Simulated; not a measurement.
## Al started on an O site in corundum Al2O3, 120 atoms, charge +3

All numbers come from an electronic-structure code (PAW, plane waves, no spin–orbit coupling) at the single k point (¼, ¼, ¼) without its symmetry partners. The atoms were relaxed with PBEsol in a fixed cell; other functionals are single points on those atoms unless said otherwise. The valence top and gap of the host come from its small cell on a dense mesh, with the band extrema sought between the mesh points, lined up by the mean potential, PBEsol gap 6.03 eV, HSE06 gap 7.99 eV. The charge correction uses an assumed dielectric constant of 10.

Cell: a = 9.548 Å, b = 9.548 Å, c = 13.014 Å, α = 90.00°, β = 90.00°, γ = 120.00°.

Nearest atoms after relaxation, from the placed atom (for vacancies from the middle of the vacant sites): O at 1.86 Å, O at 1.87 Å, O at 1.90 Å, O at 1.91 Å, O at 1.92 Å, Al at 2.28 Å, Al at 2.34 Å, Al at 2.73 Å.

Chemical potentials μ are those of reference phases of the elements at zero temperature by the same functional (the usual solids, diamond for C, grey Sn, and the molecules H2, N2, O2, F2, Cl2, Br2 and S8).

| functional | E(defect) − E(host) − Σ nμ + q·E_VBM (eV) | monopole (eV) | alignment (eV) | formation energy at E_F = VBM (eV) | moment (μB) | wall time, shared host |
| --- | --- | --- | --- | --- | --- | --- |
| PBEsol | -0.86 | 1.74 | -0.06 | 0.82 | 0 (no spin) | 15 s on NVIDIA GB200 (relaxation) |

**Question.** Estimate the formation energy and moment that HSE06 gives on these atoms.

**Answer.** -2.44 eV at E_F = VBM (-4.14 eV before the monopole term 1.74 eV and the alignment -0.04 eV), moment 0 (no spin).

HSE06 one-electron levels near the gap (the ten most localised at most), from the host's valence top, not corrected for the charge's images:

```csv
level (eV),spin,filling,atoms sharing it,element of the atom with most weight
-0.29,both,2.00,51.4,spread
-0.19,both,2.00,48.0,spread
-0.18,both,2.00,42.8,spread
-0.14,both,2.00,48.4,spread
-0.11,both,2.00,44.7,spread
-0.07,both,2.00,47.1,spread
-0.05,both,2.00,46.1,spread
0.06,both,2.00,43.1,spread
2.46,both,2.00,10.7,Al
7.74,both,0.00,10.0,Al
```

All elements are taken at their own reference at once; growth conditions shift these energies, within the limits that competing phases set.

One k point and a cell of this size can leave errors of several tenths of an eV in such numbers.
